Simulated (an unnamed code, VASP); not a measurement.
CoO, level by level in two programs

```
CELL_PARAMETERS angstrom
2.57053 0.00000 0.00000
0.00000 2.57053 0.00000
0.00000 0.00000 2.57053
ATOMIC_POSITIONS crystal
Co 0.00000 0.00000 0.00000
O 0.50000 0.50000 0.50000
```

Measurements of this composition are mostly on another form, of space group No. 225.

Single points on this cell with VASP 6.6.1 and the unnamed code. Each row is one pair of runs. Alike in all rows: the unnamed code's potentials, cutoff: unnamed-code PAW, 420 eV.

```csv
level,spin,k mesh,smearing,"VASP's potentials, cutoff","gap on the k mesh at the Fermi level (eV), VASP","gap on the k mesh at the Fermi level (eV), the unnamed code","pressure (GPa), VASP","pressure (GPa), the unnamed code"
PBE+U (Co d U = 7 eV),off,7 × 7 × 7,"gaussian, width 0.05 eV","VASP PAW PBE potentials, release 64 (Co, O), 520 eV",none,none,-11.2,-1.1
LDA+U (Co d U = 4 eV),off,7 × 7 × 7,"gaussian, width 0.05 eV","VASP PAW LDA potentials, release 64 (Co, O), 520 eV",none,none,-27.3,-21.6
LDA,"collinear, ferromagnetic start",7 × 7 × 7,"gaussian, width 0.05 eV","VASP PAW LDA potentials, release 64 (Co, O), 520 eV",none,none,-9.1,-8.5
LDA,"collinear, random start",7 × 7 × 7,"gaussian, width 0.05 eV","VASP PAW LDA potentials, release 64 (Co, O), 520 eV",none,none,-8.8,-8.5
PBE,"collinear, ferromagnetic start",10 × 10 × 10,"fermi-dirac, width 0.05 eV","VASP PAW PBE potentials, release 64 (Co, O), 520 eV",none,none,11.1,11.7
```

Pressure (GPa): the two programs differ by at most 10.08.

A gap of «none» marks a metal or a gap that the smearing closes.

Caveats: an odd number of electrons without spin polarisation forces a metal (some rows); a magnetic or distorted state may lie lower (some rows); the run has no spin polarisation (some rows); U without spin polarisation on a metal has little footing (some rows); a cell with one magnetic atom can't hold antiferromagnetic order, which such compounds often take (some rows); semilocal functionals often make such compounds metallic where correlation or magnetic order opens a gap, which also shifts bond lengths (some rows); the pressure holds a Pulay correction of +0.8 GPa for the finite cutoff (unnamed code).

Wall times: PBE+U single point in the unnamed code, 1.1 s on 2 threads; LDA+U single point in the unnamed code, 1.5 s on 2 threads; PBE single point in the unnamed code, 2.9 s on one thread. Between them, the runs used 1 to 2 threads of various AMD EPYC and Intel Xeon processors. The hosts were shared, and the unnamed code was a development build.
